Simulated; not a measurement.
YP in the CsCl-type structure

Computed with an electronic-structure code (plane waves, PAW, 420 eV cutoff): PBE, scalar-relativistic, no spin polarisation, Γ-centred 10×10×10 mesh, 0.05 eV Gaussian smearing. The datasets are the program's generated set soft_2.

```
Y P
1.0
     3.47330    0.00000    0.00000
     0.00000    3.47330    0.00000
     0.00000    0.00000    3.47330
Y P
1 1
Direct
  0.00000 0.00000 0.00000
  0.50000 0.50000 0.50000
```

This is a trial structure; measured cells of the compound in the Crystallography Open Database are in space group Fm-3m (rock salt).

Cell and atoms are those of this level's equilibrium.

Path: Γ–X–M–Γ–R–X | R–M, with Γ = (0.000, 0.000, 0.000), X = (0.000, 0.500, 0.000), M = (0.500, 0.500, 0.000), R = (0.500, 0.500, 0.500) in reciprocal vectors of the calculation's cell.

Levels between -6 and 6 eV from the Fermi level at the path's named points:
```tsv
point	below E_F (eV)	above E_F (eV)
Γ	-0.81 -0.81	0.21 0.21 0.21 4.03 4.03 4.03 4.20
X	-5.27 -0.92 -0.92	0.31 4.58 5.13 5.29
M	-3.00 -3.00 -0.60	1.20 2.05 2.05 2.98 5.89
R	-4.24 -4.24 -4.24	4.16 4.16 4.16
```

Q: By these bands, is it a metal or an insulator, and if it has a gap, where are the band edges on this path?

A: A metal: bands cross the Fermi level.

Formal charges Y³⁺, P³⁻ balance and leave closed shells on every ion, yet the run finds no gap: the anions' valence bands overlap the cations' empty bands by 0.4 eV on the mesh. A better functional would shrink the overlap, but with one this large it would likely leave a semimetal or metal.

It ran for 6.3 s on 2 threads of Arm Neoverse V2, with other jobs on the host, peak memory 0.32 GiB.

A displaced or strained copy of the relaxed cell lay 4.0 meV/atom lower, so the structure isn't a true minimum at this level, unless the mesh, which matters in a metal, makes it so.
